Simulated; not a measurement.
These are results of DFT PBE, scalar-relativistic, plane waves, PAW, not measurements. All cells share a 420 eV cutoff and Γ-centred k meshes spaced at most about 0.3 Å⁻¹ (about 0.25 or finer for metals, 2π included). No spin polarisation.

Each guess is relaxed in cell and atoms at zero pressure, on a coarse mesh first where it starts far from rest and then on a converged one. The steps can't lower the symmetry of the start, but it can rise. Energies are static (0 K, no zero-point motion).

Two unrelaxed guesses for ZrGe4Mo:

A.

```xyz
6
Lattice="3.1073 0.0000 0.0000 -1.5536 2.6910 0.0000 0.0000 0.0000 12.3974" Properties=species:S:1:pos:R:3 pbc="T T T"
Zr    1.5536    0.8970    6.1987
Ge    0.0000    1.7940    7.7603
Ge    0.0000    0.0000   10.8864
Ge    0.0000    0.0000    1.5110
Ge    0.0000    1.7940    4.6371
Mo    1.5536    0.8970    0.0000
```

B.

```xyz
6
Lattice="0.0000 3.6743 3.6743 3.6743 0.0000 3.6743 3.6743 3.6743 0.0000" Properties=species:S:1:pos:R:3 pbc="T T T"
Zr    5.5114    5.5114    5.5114
Ge    2.7594    2.7594    2.7594
Ge    4.5892    2.7594    4.5892
Ge    2.7594    4.5892    4.5892
Ge    4.5892    4.5892    2.7594
Mo    0.0000    0.0000    0.0000
```

Problem. Which guess leads to the lower structure, and by how much?

Solution. A ends lower, by 0.39 eV/atom. A: P-6m2 at 17.3 Å³/atom → P-6m2 at 18.0 Å³/atom; B: F-43m at 16.5 Å³/atom → F-43m at 18.0 Å³/atom. Counting Ge atoms around Mo and Zr (those within 1.25 times the shortest such distance or 1.15 times the sum of covalent radii, 1.27 where that leaves under three), the end of A has Zr 6, Mo 6 and the end of B has Zr 12, Mo 12. End of A. Conventional cell: a = 3.098 Å, c = 12.987 Å. Zr is surrounded by 6 Ge at 2.91 Å and 6 Zr at 3.10 Å; Ge on its first site has 3 Ge at 2.87 Å, 3 Zr at 2.91 Å and 6 Ge at 3.10 Å; Mo has 6 Ge at 2.65 Å and 6 Mo at 3.10 Å; 1 more site not described. End of B. Conventional cell: a = 7.555 Å. Zr has 12 Ge at 3.13 Å and 4 Mo at 3.27 Å; around Ge lie 6 Ge at 2.66–2.68 Å, 3 Mo at 3.13 Å and 3 Zr at 3.13 Å; Mo is surrounded by 12 Ge at 3.13 Å and 4 Zr at 3.27 Å.

Ends held by symmetry can be saddle points. Neither end is the lowest form computed: that has space group P-3m1 (No. 164) and lies 12 meV/atom below the better end. Some types were kept out of the candidates beforehand, so the set may lack a known form.
